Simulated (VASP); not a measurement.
# AlN: GW0, energies updated in G on LDA, bands on a path

AlN, F-43m (no. 216), 2 atoms in the cell. LDA, GW bands on a path; PAW potentials Al_GW, N_GW (LDA set).

GW scheme: evGW0; Iterations: 3; Orbital cutoff (eV): 500; Response cutoff (eV): 160; Empty bands, in units of the plane waves under the response cutoff: 1; Frequency points: 96.

## Input

INCAR.step1:
```
ALGO = Normal ; EDIFF = 1E-8
ENCUT = 500 ; GGA = CA
ISMEAR = 0 ; KPAR = 4
LASPH = True ; LCHARG = False
LREAL = False ; LWAVE = True
NELM = 150 ; PREC = Accurate
SIGMA = 0.05
```

INCAR.step2, as INCAR.step1 but for:
```
- ALGO = Normal
- NELM = 150
+ ALGO = Exact
+ ISTART = 1
+ LOPTICS = True
+ NBANDS = 96
+ NELM = 1
```

INCAR.step3:
```
ALGO = EVGW0 ; ENCUT = 500
ENCUTGW = 160 ; GGA = CA
ISMEAR = 0 ; ISTART = 1
KPAR = 4 ; LASPH = True
LCHARG = False ; LREAL = False
LWAVE = False ; NBANDS = 96
NBANDSGW = 12 ; NELMGW = 3
NOMEGA = 96 ; OMEGAMAX = 20
PREC = Accurate ; PRECFOCK = Fast
SIGMA = 0.05
```

KPOINTS:
```
k-points
0
Gamma
  6 6 6
```

KPOINTS_OPT:
```
path GXWKGLUWLK,UX
12
line-mode
reciprocal
 0.0000000000  0.0000000000  0.0000000000  G
 0.5000000000  0.0000000000  0.5000000000  X

 0.5000000000  0.0000000000  0.5000000000  X
 0.5000000000  0.2500000000  0.7500000000  W

 0.5000000000  0.2500000000  0.7500000000  W
 0.3750000000  0.3750000000  0.7500000000  K

 0.3750000000  0.3750000000  0.7500000000  K
 0.0000000000  0.0000000000  0.0000000000  G

 0.0000000000  0.0000000000  0.0000000000  G
 0.5000000000  0.5000000000  0.5000000000  L

 0.5000000000  0.5000000000  0.5000000000  L
 0.6250000000  0.2500000000  0.6250000000  U

 0.6250000000  0.2500000000  0.6250000000  U
 0.5000000000  0.2500000000  0.7500000000  W

 0.5000000000  0.2500000000  0.7500000000  W
 0.5000000000  0.5000000000  0.5000000000  L

 0.5000000000  0.5000000000  0.5000000000  L
 0.3750000000  0.3750000000  0.7500000000  K

 0.6250000000  0.2500000000  0.6250000000  U
 0.5000000000  0.0000000000  0.5000000000  X
```

POSCAR:
```
AlN
1.0
    0.0000000000      2.1839935596      2.1839935596
    2.1839935596      0.0000000000      2.1839935596
    2.1839935596      2.1839935596      0.0000000000
Al N
1 1
Direct
    0.0000000000      0.0000000000      0.0000000000
    0.2500000000      0.2500000000      0.2500000000
```

Commands (each step's output is kept before the next begins):
```
cat potpaw_LDA.64/Al_GW/POTCAR potpaw_LDA.64/N_GW/POTCAR > POTCAR
cp INCAR.step1 INCAR
mpirun -np 4 vasp_std > vasp.out
rm KPOINTS_OPT
cp INCAR.step2 INCAR
mpirun -np 4 vasp_std > vasp.out
cp INCAR.step3 INCAR
mpirun -np 4 vasp_std > vasp.out
```

## Result

- Quasiparticle gap on the path (eV): 4.99
- Starting gap on the path (eV): 3.23
- Direct quasiparticle gap on the path (eV): 6.10
- Direct starting gap on the path (eV): 4.23
- Correction of the gap between the band edges on the mesh (eV): 1.76
- Shift of the valence top (eV): -0.90
- Shift of the conduction bottom (eV): 0.86

Band edges at the points of the path that lie on the mesh, from the valence top (eV):

| point | highest filled, start | highest filled, quasiparticle | lowest empty, start | lowest empty, quasiparticle |
|---|---|---|---|---|
| G | 0.00 | 0.00 | 4.23 | 6.10 |
| X | -1.80 | -2.02 | 3.23 | 4.99 |
| L | -0.49 | -0.55 | 7.26 | 9.41 |

The bands on the path are those of LDA moved by quasiparticle shifts. At path points that lie on the mesh the shifts are the computed ones, and between them they are interpolated.

Limits: the gap still moves in the last iteration.

VASP 6.6.1 took 134 s on 4 cores (AMD EPYC 9R45 (Zen 5)), a shared host.
